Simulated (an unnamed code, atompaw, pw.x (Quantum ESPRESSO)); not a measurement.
**What a changed setting does to a pw.x run (bcc Zr)**

Potential: PAW, atompaw 4.2.0.5, PBEsol; core [Ar] 3d10, reference 4s2 4p6 4d2 5s2 5p0; waves: 4s (bound): rc 1.60 bohr; 5s (bound): rc 2.35 bohr; 4p (bound): rc 1.80 bohr; 5p (bound, empty): rc 2.35 bohr; 4d (bound): rc 2.28 bohr; 4d channel at 0.25 Ry: rc 1.80 bohr; local part: bessel scheme, radius 2.05 bohr; core correction: smooth core density matched at 1.40 bohr; augmentation: sinc compensation charge, radius 1.95 bohr; PAW radius 2.35 bohr; waves and projectors: custom rrkj vanderbiltortho.

The reference run (k-mesh 13³, cutoffs 55/550 Ry, Fermi–Dirac 0.01 Ry, mixing_beta 0.4, conv_thr 1e-9, no spin) gives -0.24 GPa at 22.176 Å³/atom, where all-electron LAPW gives -0.86 GPa. This run, with its own iteration cap, changes k-mesh points per axis to 1, a wrong or extreme entry chosen on purpose.

```
&control
  calculation='scf', prefix='x', pseudo_dir='./', outdir='./tmp', tstress=.true., disk_io='none'
/
&system
  ibrav=0, nat=1, ntyp=1, ecutwfc=55, ecutrho=550, nbnd=14,
  occupations='smearing', smearing='fd', degauss=0.01
/
&electrons
  conv_thr=1e-09, mixing_beta=0.4, electron_maxstep=70
/
ATOMIC_SPECIES
Zr 1.0 Zr.UPF
CELL_PARAMETERS angstrom
  -1.76986880 1.76986880 1.76986880
  1.76986880 -1.76986880 1.76986880
  1.76986880 1.76986880 -1.76986880
ATOMIC_POSITIONS crystal
Zr 0.0000 0.0000 0.0000
K_POINTS automatic
1 1 1 0 0 0
```

```bash
pw.x < Zr.scf.in > Zr.scf.out
```

Task: How does the run end?

Result: It converges in 28 iterations; the free energy moves by -378.9 meV/atom and the pressure by +76.52 GPa. The result is not a property of the crystal.

```
Message from routine setup:
     using ibrav=0 with symmetry is DISCOURAGED, use correct ibrav instead
     lattice parameter (alat)  =       5.7930  a.u.
     unit-cell volume          =     149.6511 (a.u.)^3
     number of electrons       =        12.00
     number of Kohn-Sham states=           14
     kinetic-energy cutoff     =      55.0000  Ry
     charge density cutoff     =     550.0000  Ry
     scf convergence threshold =      1.0E-09
     Exchange-correlation= SLA PW PSX PSC
     number of k points=     1  Fermi-Dirac smearing, width (Ry)=  0.0100
     iteration #  1     ecut=    55.00 Ry     beta= 0.40
     total energy              =    -303.12033556 Ry
     estimated scf accuracy    <       0.03961167 Ry
     iteration #  2     ecut=    55.00 Ry     beta= 0.40
     total energy              =    -303.12288258 Ry
     estimated scf accuracy    <       0.01364982 Ry
     iteration #  3     ecut=    55.00 Ry     beta= 0.40
     total energy              =    -303.12518922 Ry
     estimated scf accuracy    <       0.00032596 Ry
     iteration #  4     ecut=    55.00 Ry     beta= 0.40
     total energy              =    -303.12521923 Ry
     estimated scf accuracy    <       0.00052489 Ry
     iteration #  5     ecut=    55.00 Ry     beta= 0.40
     total energy              =    -303.12540125 Ry
     estimated scf accuracy    <       0.00054595 Ry
     iteration #  6     ecut=    55.00 Ry     beta= 0.40
     total energy              =    -303.12583953 Ry
     estimated scf accuracy    <       0.00054597 Ry
     [... 16 iterations left out ...]
     iteration # 23     ecut=    55.00 Ry     beta= 0.40
     total energy              =    -303.12524139 Ry
     estimated scf accuracy    <       0.00000024 Ry
     iteration # 24     ecut=    55.00 Ry     beta= 0.40
     total energy              =    -303.12524149 Ry
     estimated scf accuracy    <       0.00000012 Ry
     iteration # 25     ecut=    55.00 Ry     beta= 0.40
     total energy              =    -303.12524150 Ry
     estimated scf accuracy    <          5.1E-09 Ry
     iteration # 26     ecut=    55.00 Ry     beta= 0.40
     total energy              =    -303.12524151 Ry
     estimated scf accuracy    <          7.9E-09 Ry
     iteration # 27     ecut=    55.00 Ry     beta= 0.40
     total energy              =    -303.12524151 Ry
     estimated scf accuracy    <          1.6E-09 Ry
     iteration # 28     ecut=    55.00 Ry     beta= 0.40
     the Fermi energy is    15.3905 ev
!    total energy              =    -303.12524151 Ry
     estimated scf accuracy    <          9.9E-10 Ry
     smearing contrib. (-TS)   =      -0.03819085 Ry
     The total energy is F=E-TS. E is the sum of the following terms:
     one-electron contribution =     -13.92048902 Ry
     hartree contribution      =      17.75507931 Ry
     xc contribution           =     -13.04360488 Ry
     ewald contribution        =     -78.34341013 Ry
     one-center paw contrib.   =    -215.53462594 Ry
     convergence has been achieved in  28 iterations
          total   stress  (Ry/bohr**3)                   (kbar)     P=      762.72
     Message from routine punch:
     Nothing written, as per user request (disk_io='none')
```

The run took about 17 s on one core of a shared host (Intel(R) Xeon(R) Platinum 8488C, 96 threads, 744 GiB, load 49).

Quantum ESPRESSO was version 7.5.
